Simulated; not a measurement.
## SrSn₂As₂: from a trial structure to a relaxed crystal

These are results of an electronic-structure code, DFT PBE, scalar-relativistic, plane waves, PAW, not measurements. Cutoff 420 eV, Γ-centred k mesh, Gaussian smearing, no spin polarisation in the final step.

SrSn₂As₂ was placed on the sites of a reported Mn2ZnAs2 cell (P-3m1, No. 164), with Sr in place of Zn, As in place of Mn, Sn in place of As, at a guessed volume.

```yaml
crystal:
  lattice:
    - [4.73332, 0.00000, 0.00000]
    - [-2.36666, 4.09918, 0.00000]
    - [0.00000, 0.00000, 7.58902]
  atoms:
    - { symbol: Sr, position: [0.00000, 0.00000, 0.00000] }
    - { symbol: Sn, position: [0.33333, 0.66667, 0.76793] }
    - { symbol: Sn, position: [0.66667, 0.33333, 0.23207] }
    - { symbol: As, position: [0.33333, 0.66667, 0.36944] }
    - { symbol: As, position: [0.66667, 0.33333, 0.63056] }
```

Cell and atoms relax at zero pressure; the relaxation can't lower the symmetry of the start. After a coarse first stage the cell is made exact in the group found at 0.06 Å.

The zero of energy is the elements' standard structures at the same level; no fitted shifts are applied.

Task: Which crystal results?

Result: It keeps P-3m1 (No. 164), but not the shape of the type it started on. Conventional cell: a = 5.121 Å, c = 6.565 Å. Around Sr lie 6 As at 3.39 Å and 6 Sn at 3.64 Å; around Sn lie 1 As at 2.78 Å and 3 As at 2.99 Å; As is coordinated by 1 Sn at 2.78 Å and 3 Sn at 2.99 Å (next Sr at 3.39 Å).

```cif
data_structure
_symmetry_space_group_name_H-M 'P-3m1'
_symmetry_Int_Tables_number 164
_cell_length_a 5.1210
_cell_length_b 5.1210
_cell_length_c 6.5648
_cell_angle_alpha 90.000
_cell_angle_beta 90.000
_cell_angle_gamma 120.000
_cell_volume 149.10
loop_
_atom_site_label
_atom_site_type_symbol
_atom_site_symmetry_multiplicity
_atom_site_Wyckoff_symbol
_atom_site_fract_x
_atom_site_fract_y
_atom_site_fract_z
_atom_site_occupancy
Sr1 Sr 1 a 0.00000 0.00000 0.00000 1
Sn1 Sn 2 d 0.33333 0.66667 0.67573 1
As1 As 2 d 0.33333 0.66667 0.25243 1
```

Task: What are its volume, energy, density and gap?

Result: The volume per atom is 29.82 Å³, the density is 5.29 g/cm³ and the energy over the elements is -0.37 eV/atom. The gap on the 12×12×6 mesh is 0 eV (a metal).

The final run used a 12×12×6 mesh on its 5-atom cell and 0.10 eV smearing. For metals, differences of a few meV/atom aren't resolved. Symmetry constrained the relaxation, so the result can be a saddle point. The steps took roughly 3 core-minutes in all.